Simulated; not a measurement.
The calculation used DFT PBE, scalar-relativistic, plane waves, PAW. All cells share a 420 eV cutoff and Γ-centred k meshes spaced at most about 0.3 Å⁻¹ (2π included). No spin polarisation.

Temperature and zero-point effects are left out.

Two forms of Sc2GeTe4 were relaxed alike.

A.

```yaml
crystal:
  lattice:
    - [7.80641, -2.08321, 0.00000]
    - [7.80641, 2.08321, 0.00000]
    - [-3.18491, 0.00000, 6.51669]
  atoms:
    - { symbol: Sc, position: [0.74128, 0.74128, 0.72144] }
    - { symbol: Sc, position: [0.25872, 0.25872, 0.27856] }
    - { symbol: Ge, position: [0.00000, 0.00000, 0.00000] }
    - { symbol: Te, position: [0.12242, 0.12242, 0.45694] }
    - { symbol: Te, position: [0.87758, 0.87758, 0.54306] }
    - { symbol: Te, position: [0.63613, 0.63613, 0.97740] }
    - { symbol: Te, position: [0.36387, 0.36387, 0.02260] }
```

B.

```yaml
crystal:
  lattice:
    - [2.09063, 1.20703, 14.15031]
    - [-2.09063, 1.20703, 14.15031]
    - [0.00000, -2.41405, 14.15031]
  atoms:
    - { symbol: Sc, position: [0.57988, 0.57988, 0.57988] }
    - { symbol: Sc, position: [0.42012, 0.42012, 0.42012] }
    - { symbol: Ge, position: [0.00000, 0.00000, 0.00000] }
    - { symbol: Te, position: [0.87760, 0.87760, 0.87760] }
    - { symbol: Te, position: [0.12240, 0.12240, 0.12240] }
    - { symbol: Te, position: [0.70816, 0.70816, 0.70816] }
    - { symbol: Te, position: [0.29184, 0.29184, 0.29184] }
```

**Question.** Which form is favoured at zero pressure, and by what margin per atom?

**Answer.** A is lower, by 25 meV/atom. A has space group C2/m (No. 12), 30.3 Å³/atom and a gap of 0.34 eV on its mesh; B has space group R-3m (No. 166), 30.6 Å³/atom and a gap of 0.90 eV. Counting Ge or Te atoms around Sc (for each partner element, those within 1.25 times its shortest distance or 1.15 times the sum of covalent radii, where it is the nearest in units of that sum or under 1.3; a plus sign parts groups by distance over the sum of covalent radii), A has Sc 6+1 and B has Sc 6. In A, around Sc lie 6 Te at 2.89–3.02 Å and 1 Ge at 3.64 Å; around Ge lie 6 Te at 3.01–3.03 Å; Te on its first site has 3 Sc at 2.89–2.94 Å and 1 Ge at 3.01 Å; 1 more site not described. In B, Sc has 3 Te at 2.85 Å and 3 Te at 3.09 Å; Ge is surrounded by 6 Te at 2.99 Å; around Te on its first site lie 3 Sc at 2.85 Å; 1 more site not described. Both come from invented guesses.

No dispersion correction is applied, so the spacing and binding between layers, chains or molecules are poorly described (R-3m), and this can change margins and order among such cells. These runs have no spin–orbit coupling, which can matter for Te. Kohn–Sham gaps at this level usually fall short of measured ones. The missing spin–orbit coupling can work the other way here. Cells relaxed within their symmetry can be saddle points.
